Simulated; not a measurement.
A calculation with the unnamed code. Plane-wave DFT: an element X is put into a periodic supercell of the crystal below and the atoms relax. X is one of the candidates, and is told by the neutral defect's formation energy over the elements (uncorrected), its moments where the run had spin, and its relaxed neighbours, eight at most.

```
cell
1.0
     5.0645    0.0000    0.0000
     0.0000    5.0645    0.0000
     0.0000    0.0000    5.0645
La In N
3 1 1
Direct
  0.0000 0.5000 0.5000
  0.5000 0.0000 0.5000
  0.5000 0.5000 0.0000
  0.0000 0.0000 0.0000
  0.5000 0.5000 0.5000
```

- host atoms in supercell: 20
- functional: PBEsol
- wave cutoff: 420 eV
- k mesh: 3, 3, 3
- k shift: 0, 0, 0 mesh steps
- gaussian smearing: 0.05 eV
- start displacement: 0.05 angstrom
- electrons started on: no chosen atoms
- candidate elements: Mg, Cl, Mn, Zr, Ba, Bi
- found formation energy: -1.007 eV
- found largest move from host sites: 0.016 angstrom

| supercell vector | supercell times a (host cell vectors) | supercell times b (host cell vectors) | supercell times c (host cell vectors) |
| --- | --- | --- | --- |
| A | -1 | 1 | 1 |
| B | 1 | -1 | 1 |
| C | 1 | 1 | -1 |

```csv
change element,change kind,change place a (host cell vectors),change place b (host cell vectors),change place c (host cell vectors)
X,on In,0,0,1
```

```json
{"found neighbour element": "La", "found neighbour distance (angstrom)": "3.565"}
{"found neighbour element": "La", "found neighbour distance (angstrom)": "3.565"}
{"found neighbour element": "La", "found neighbour distance (angstrom)": "3.565"}
{"found neighbour element": "La", "found neighbour distance (angstrom)": "3.566"}
{"found neighbour element": "La", "found neighbour distance (angstrom)": "3.566"}
{"found neighbour element": "La", "found neighbour distance (angstrom)": "3.566"}
{"found neighbour element": "La", "found neighbour distance (angstrom)": "3.566"}
{"found neighbour element": "La", "found neighbour distance (angstrom)": "3.566"}
```

Problem. Which element is X?

Solution. Bi.

Caveats: one random start near the defect, so other minima are possible; the supercell is small.

Wall time of the runs: PBEsol single point (20 atoms), 2.4 s; PBEsol cell relaxation (5 atoms), 4.8 s; PBEsol relaxation (20 atoms), 99 s. They ran on 8 threads of Arm Neoverse V2. Launch command: `dft run input.yaml --threads 8 --pin off --max-ram 14336MiB --backend cpu --events-out ev --progress --plain --runs-dir out`. This isn't a like-for-like benchmark. The machines were shared, and the program was a development build.
